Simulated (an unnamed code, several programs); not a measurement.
SrMg2P2 (CaAl2Si2 type), relaxed with PBE in the unnamed code (plane waves, PAW): space group P-3m1 (No. 164), trigonal; a = 4.313 Å, c = 7.263 Å in the conventional setting, 23.40 Å³ an atom. Sr has 6 P at 3.14 Å; Mg has 4 P at 2.61–2.65 Å; P has 4 Mg at 2.61–2.65 Å and 3 Sr at 3.14 Å. The cell was then scaled with its shape and fractional coordinates held, which makes it stiffer than a relaxed compression. The cell comes from a prototype generator: it can be a known phase or a hypothetical one. Spin polarisation is off.

| V (Å³/atom) | E (meV/atom) |
| --- | --- |
| 22.000 | 16.61 |
| 22.702 | 4.00 |
| 23.404 | 0.00 |
| 24.809 | 13.12 |

(1) Pass a cubic E = c₀ + c₁u + c₂u² + c₃u³, with u = V − 23.229 Å³, through these points.

(2) Where is the minimum, and what bulk modulus follows?

(3) Predict the energy and the pressure at the withheld volume, 24.106 Å³.

Results:

(1) c₀ = 0.26, c₁ = -2.817, c₂ = 7.835, c₃ = -0.5694 (meV and Å³).

(2) dE/du = 0 at u = +0.183, so V₀ = 23.41 Å³. B = V₀ d²E/dV² = 23.41 × (2c₂ + 6c₃u) = 23.41 × 15.044 = 352 meV/Å³, and 1 meV/Å³ is 0.16022 GPa: 56 GPa. A third-order Birch-Murnaghan fit to all five points gives 23.42 Å³ and 56 GPa.

(3) With u = +0.877: E ≈ 3.43 meV and P = −dE/dV ≈ -1.54 GPa. The run gives 3.39 meV and, from its stress, -1.53 GPa.

Cost: 5 of the runs behind this (PBE single point; inputs of 5 atoms) took 2.1 to 2.6 s of wall time each (median 2.4 s), on 2 threads of Arm Neoverse V1. Launch command: `dft run input.yaml --threads 2 --pin off --max-ram 3686MiB --backend cpu --events-out ev --progress --plain --runs-dir out`. The hosts were shared, and the unnamed code was a development build.
